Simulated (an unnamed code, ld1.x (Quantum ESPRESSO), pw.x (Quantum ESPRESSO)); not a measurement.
## From atom to crystal: RRKJ potential for Si

* Element: Si (Z = 14)
* Generator: ld1.x (Quantum ESPRESSO) 7.5
* Type: norm-conserving RRKJ (Kleinman–Bylander form)
* Functional: PBEsol
* Relativity: scalar-relativistic
* Frozen core: [Ne]
* Valence charge: 4
* Reference configuration: 3s2 3p1 (charge +1)
* Partial waves: 3s (bound): rc 1.50 bohr; 3d channel at 0.15 Ry: rc 1.70 bohr; 3p (bound): rc 1.95 bohr
* Local potential: the p channel
* Core correction: none
* rho0: 0.001

Atomic tests: cutoffs needed: 18 Ry and 25 Ry (the cutoffs (Ry, on a coarse ladder) from which the occupation-weighted sum of valence levels, in a spherical-Bessel basis at the reference potential, stays within 10 and 1 mRy of its value at 400 Ry); ghost test: no extra level below or beside the all-electron valence levels (s, d, p, f tested) (spherical-Bessel basis up to 400 Ry, 20 bohr box); largest excitation error: +59 meV (all-electron minus pseudo) for 3s1 3p0, out of 7 test configurations.

Crystal test: bcc Si in pw.x 7.5, no spin, 15³ k-points, Fermi–Dirac smearing 0.01 Ry, cutoffs 35/140 Ry. The reference is all-electron LAPW (unnamed code) with the same functional, mesh and smearing; V0 and B0 come from Birch–Murnaghan fits to the pressures at five volumes. Errors are pseudo minus all-electron; Δ is the rms difference of the E(V) curves that follow from these fits, minima aligned, over ±6 % about the mean V0. Mesh and smearing are coarse, so the numbers serve the comparison and aren't converged zero-temperature values; the lattice is a test structure that the element need not adopt.

All-electron: a0 = 3.056 Å (V0 = 14.27 Å³/atom), B0 = 101.5 GPa.

How far does the potential miss the all-electron equation of state?

mean pressure error (GPa): +0.56; a0 (Å): 3.062; a0 error (%): +0.18; B0 error (%): -0.6; Δ (meV/atom): 1.7.

| V (Å³/atom) | P all-electron (GPa) | P pseudo (GPa) |
| --- | --- | --- |
| 13.541 | 5.98 | 6.63 |
| 13.898 | 2.87 | 3.47 |
| 14.254 | 0.14 | 0.70 |
| 14.610 | -2.26 | -1.74 |
| 14.967 | -4.35 | -3.88 |

At the middle volume, how do free energy and pressure move when the wave cutoff is lowered (ecutrho kept at four times it)?

| cutoff (Ry) | shift of F (meV/atom) | shift of P (GPa) |
| --- | --- | --- |
| 16 | +134.1 | -2.74 |
| 21 | +35.5 | -0.15 |
| 28 | +8.5 | -0.02 |

Input at the middle volume:

```
&control
  calculation='scf', prefix='x', pseudo_dir='./', outdir='./tmp', tstress=.true., disk_io='none'
/
&system
  ibrav=0, nat=1, ntyp=1, ecutwfc=35, ecutrho=140, nbnd=9,
  occupations='smearing', smearing='fd', degauss=0.01
/
&electrons
  conv_thr=1e-09, mixing_beta=0.4, electron_maxstep=70
/
ATOMIC_SPECIES
Si 1.0 Si.UPF
CELL_PARAMETERS angstrom
  -1.52742158 1.52742158 1.52742158
  1.52742158 -1.52742158 1.52742158
  1.52742158 1.52742158 -1.52742158
ATOMIC_POSITIONS crystal
Si 0.0000 0.0000 0.0000
K_POINTS automatic
15 15 15 0 0 0
```

```bash
pw.x < Si.scf.in > Si.scf.out
```

Lines of the output:

```
Message from routine setup:
     using ibrav=0 with symmetry is DISCOURAGED, use correct ibrav instead
     lattice parameter (alat)  =       4.9994  a.u.
     unit-cell volume          =      96.1908 (a.u.)^3
     number of electrons       =         4.00
     number of Kohn-Sham states=            9
     kinetic-energy cutoff     =      35.0000  Ry
     charge density cutoff     =     140.0000  Ry
     scf convergence threshold =      1.0E-09
     Exchange-correlation= PBESOL
     number of k points=   120  Fermi-Dirac smearing, width (Ry)=  0.0100
     iteration #  1     ecut=    35.00 Ry     beta= 0.40
     total energy              =      -7.86543529 Ry
     estimated scf accuracy    <       0.03229951 Ry
     iteration #  2     ecut=    35.00 Ry     beta= 0.40
     total energy              =      -7.86192077 Ry
     estimated scf accuracy    <       0.00986704 Ry
     iteration #  3     ecut=    35.00 Ry     beta= 0.40
     total energy              =      -7.86234547 Ry
     estimated scf accuracy    <       0.00000604 Ry
     iteration #  4     ecut=    35.00 Ry     beta= 0.40
     total energy              =      -7.86235158 Ry
     estimated scf accuracy    <       0.00000111 Ry
     iteration #  5     ecut=    35.00 Ry     beta= 0.40
     total energy              =      -7.86235164 Ry
     estimated scf accuracy    <          5.5E-09 Ry
     iteration #  6     ecut=    35.00 Ry     beta= 0.40
     the Fermi energy is    10.7481 ev
!    total energy              =      -7.86235165 Ry
     estimated scf accuracy    <          2.3E-10 Ry
     smearing contrib. (-TS)   =      -0.00183257 Ry
     The total energy is F=E-TS. E is the sum of the following terms:
     one-electron contribution =       4.64994936 Ry
     hartree contribution      =       0.02716942 Ry
     xc contribution           =      -2.45110016 Ry
     ewald contribution        =     -10.08653771 Ry
     convergence has been achieved in   6 iterations
          total   stress  (Ry/bohr**3)                   (kbar)     P=        6.96
     Message from routine punch:
     Nothing written, as per user request (disk_io='none')
```

The run at the middle volume (120 k-points, 6 iterations) took about 2.6 s on one core of a shared host (Neoverse-V1, 32 threads, 247 GiB, load 14).
